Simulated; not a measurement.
The cell is a computed one, relaxed with DFT PBE, scalar-relativistic, plane waves, PAW, from a structure search; it needn't be the ground state.

```cif
data_structure
_symmetry_space_group_name_H-M 'P6_3/mmc'
_symmetry_Int_Tables_number 194
_cell_length_a 2.9929
_cell_length_b 2.9929
_cell_length_c 23.4661
_cell_angle_alpha 90.000
_cell_angle_beta 90.000
_cell_angle_gamma 120.000
_cell_volume 182.04
loop_
_atom_site_label
_atom_site_type_symbol
_atom_site_symmetry_multiplicity
_atom_site_Wyckoff_symbol
_atom_site_fract_x
_atom_site_fract_y
_atom_site_fract_z
_atom_site_occupancy
Ti1 Ti 4 e 0.00000 0.00000 0.34581 1
Ti2 Ti 4 f 0.33333 0.66667 0.44617 1
Al1 Al 2 c 0.66667 0.33333 0.75000 1
N1 N 4 f 0.66667 0.33333 0.39449 1
N2 N 2 a 0.00000 0.00000 0.50000 1
```

Kinematic powder pattern with Cu Kα radiation (1.5418 Å), neutral-atom form factors and the Lorentz–polarisation factor, no thermal motion; peaks from 8° to 90° over 1 % of the strongest.

Task: List the peaks.

Result: The strongest line lies at 41.81°.

| 2θ (°) | d (Å) | I (%) |
| --- | --- | --- |
| 15.10 | 5.867 | 15 |
| 34.61 | 2.592 | 5.1 |
| 34.82 | 2.576 | 12 |
| 35.47 | 2.531 | 18 |
| 36.52 | 2.460 | 4.8 |
| 37.95 | 2.371 | 33 |
| 38.36 | 2.347 | 33 |
| 39.73 | 2.269 | 70 |
| 41.81 | 2.161 | 100 |
| 44.17 | 2.050 | 13 |
| 46.77 | 1.942 | 7.0 |
| 49.59 | 1.838 | 4.4 |
| 52.61 | 1.740 | 2.3 |
| 55.81 | 1.647 | 15 |
| 59.19 | 1.561 | 11 |
| 62.02 | 1.496 | 44 |
| 62.58 | 1.484 | 1.0 |
| 62.72 | 1.481 | 6.0 |
| 64.23 | 1.450 | 1.1 |
| 66.42 | 1.407 | 8.3 |
| 70.28 | 1.339 | 8.0 |
| 72.50 | 1.304 | 1.6 |
| 73.13 | 1.294 | 1.4 |
| 73.52 | 1.288 | 1.9 |
| 74.31 | 1.276 | 12 |
| 75.06 | 1.266 | 4.3 |
| 75.32 | 1.262 | 25 |
| 76.21 | 1.249 | 8.7 |
| 77.61 | 1.230 | 13 |
| 79.25 | 1.209 | 1.6 |
| 81.13 | 1.185 | 1.1 |
| 82.15 | 1.173 | 4.7 |
| 88.22 | 1.108 | 3.5 |

One of the runs behind this, the PBE cell relaxation (16 atoms in its input), took 4.4 min (wall time) on one thread of Arm Neoverse V2, with a peak memory of 0.72 GiB. Launch command: `dft run input.yaml --threads 1 --pin off --max-ram 2560MiB --backend cpu --events-out ev --progress --plain --runs-dir out`. The host was shared, and the program was a development build.
